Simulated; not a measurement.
Several faces are cut from this relaxed crystal of LaSi2:

```
La Si
1.0
    -2.16561    2.16561    6.95535
     2.16561   -2.16561    6.95535
     2.16561    2.16561   -6.95535
La Si
2 4
Cartesian
  0.0000 0.0000 0.0000
  0.0000 2.1656 3.4777
  0.0000 0.0000 5.7757
  2.1656 0.0000 2.2980
  2.1656 0.0000 4.6574
  0.0000 0.0000 8.1350
```

Miller indices refer to the conventional cell, a = 4.331 Å, b = 4.331 Å, c = 13.911 Å, α = 90.00°, β = 90.00°, γ = 90.00°.

These are results of an electronic-structure code, DFT PBE, scalar-relativistic, plane waves, PAW, not measurements. Cutoff 420 eV, Γ-centred meshes, Gaussian smearing of 0.10 eV, no spin polarisation.

All atoms of each slab relax at the bulk's in-plane cell, with a dipole correction; γ is the mean of a slab's two faces. Bonds are neighbours within 10 % of the shortest distances in the bulk.

Question: Order these faces by relaxed surface energy, lowest first.
A. (110), ending in LaSi2 (8 planes)
B. (112), ending in Si (12 planes)

Answer: B (0.68 J/m²), A (0.78 J/m²).

Question: What are the details?

Answer: 
```
                  face  planes  thickness (Å)  area (Å²)  cut bonds per Å²  γ as cut (J/m²)  γ relaxed (J/m²)  work function, top (eV)
(110), ending in LaSi2       8           10.7      42.60             0.329             0.85              0.78                     3.54
   (112), ending in Si      12            9.4      46.55             0.301             0.73              0.68                     3.72
```

Question: Which shape does a crystal take in vacuum at zero temperature, if only these faces and their equivalents are allowed (Wulff construction)?

Answer: Shares of the surface area: (110) 0 %, (112) 100 %. A face with no share lies too high to cut the shape that the others make. Faces that weren't computed or are left out here could take a part.

Faces whose slabs rebuild by over 0.8 Å, distort in their middle or lose their symmetry through the k mesh, and polar cuts of insulators, are left out. Of the terminations computed for a plane the cheapest is shown.

The slabs are thin, so differences under about 0.05 J/m² or 0.1 eV aren't settled, and faces are 1×1 cells, without the reconstructions that some real ones have. Spin-orbit coupling is left out, which matters for the bands of heavy elements.

The order follows the density of bonds that each cut crosses: the fewer, the cheaper the face.

The (112) face is cheaper both before and after relaxation, but not because its cut spares bonds in each surface cell. Multiplying bond density by area gives practically the same count for both faces, and the structure shows the same mix of Si–Si links in the covalent network and La–Si contacts. The (112) cut spreads this cost over a larger cell, which accounts for much of the difference in γ. Relaxation lowers both energies only modestly and keeps their order.

The higher work function of (112) fits its silicon termination. On (110), electropositive La lies in the outermost plane, where charge transfer towards Si probably leaves a smaller dipole barrier to electron escape.

With (112) alone the crystal is a tetragonal bipyramid, whose equatorial edges (110) would truncate. Because of the angle between the faces, (110) misses these edges by less than the difference in γ suggests, and by less than the slabs resolve, so narrow (110) facets remain possible.

Wall times, where recorded: PBE single point (4 runs, 6 to 24 atoms), 6.3 s to 1.7 min each; PBE cell relaxation (2 runs, 6 atoms), 77 to 80 s each; PBE relaxation (2 runs, 24 atoms), 6.3 to 9.1 min each. They ran on 4 threads of Arm Neoverse V1. Launch command: `dft run input.yaml --threads 4 --pin off --max-ram 10240MiB --backend cpu --events-out ev --progress --plain --runs-dir out`. This isn't a like-for-like benchmark. The hosts were shared, so the times are rough. The program was a development build.
